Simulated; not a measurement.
The calculation used an electronic-structure code, DFT PBE, scalar-relativistic, plane waves, PAW. Cutoff 420 eV, Γ-centred meshes of about 0.25 Å⁻¹ or finer for metals and 0.3 Å⁻¹ for insulators (2π included), Gaussian smearing. No spin polarisation.

Structures of Ge3Te2O, relaxed with PBE:

A.

Space group Imm2 (No. 44). a = 4.114 Å, b = 4.227 Å, c = 16.976 Å, α = 90.00°, β = 90.00°, γ = 90.00°
```
atom  site  symmetry       x       y       z
  Ge    2a       mm2  0.0000  0.0000  0.3716
  Ge    2b       mm2  0.5000  0.0000  0.2299
  Ge    2a       mm2  0.5000  0.5000  0.0278
  Te    2b       mm2  0.0000  0.5000  0.2526
  Te    2a       mm2  0.0000  0.0000  0.0267
   O    2b       mm2  0.5000  0.0000  0.3415
```

B.

Space group P4/nmm:1 (No. 129). a = 4.142 Å, b = 4.142 Å, c = 18.588 Å, α = 90.00°, β = 90.00°, γ = 90.00°
```tsv
atom	site	symmetry	x	y	z
Ge	2c	4mm	0.0000	0.5000	0.6002
Ge	2c	4mm	0.0000	0.5000	0.2699
Ge	2c	4mm	0.0000	0.5000	0.9570
Te	2c	4mm	0.0000	0.5000	0.4183
Te	2c	4mm	0.0000	0.5000	0.7509
O	2a	-4m2	0.5000	0.5000	0.0000
```

With PBE the energies per atom relative to A are: B −82 meV.

**Question.** Does r2SCAN, as single points on these cells at 500 eV, keep the order?

**Answer.** The order stays B < A.

```tsv
cell	group	coarse PBE screen (meV/atom, to 10)	PBE, fine mesh (meV/atom)	r2SCAN at the PBE cell (meV/atom)	r2SCAN pressure (GPa)	gap PBE (eV)	gap r2SCAN (eV)
A	Imm2	0	0	0	-1.8	0.00	0.00
B	P4/nmm	-70	-82	-47	-1.4	0.49	0.40
```

Energies count from A, gaps are read on the mesh, and pressure is positive in compression.

Weakly bound directions are ill-defined at this level, which has no dispersion term (Imm2, P4/nmm), and this can change margins and order among such cells. These runs have no spin–orbit coupling, which can matter for Te. Kohn–Sham gaps at this level usually fall short of measured ones. The missing spin–orbit coupling can work the other way here. The zero gap of Imm2 may come from the functional, which often closes small gaps. With atoms moved at random, B (by 89 meV/atom) fell into a lower structure. A had no clear such test and can be a saddle point.

Wall times with 6 to 12 atoms in the input, where recorded: r2SCAN single point (2 runs), 56 to 79 s each; PBE cell relaxation (2 runs), 62 s to 7.1 min each. They ran on one thread of Intel Xeon 6975P-C (Granite Rapids). Launch command: `dft run input.yaml --threads 1 --pin off --max-ram 2560MiB --backend cpu --events-out ev --progress --plain --runs-dir out`. The times give a sense of scale, and aren't a controlled comparison. The hosts were shared with other jobs. The program was a development build.
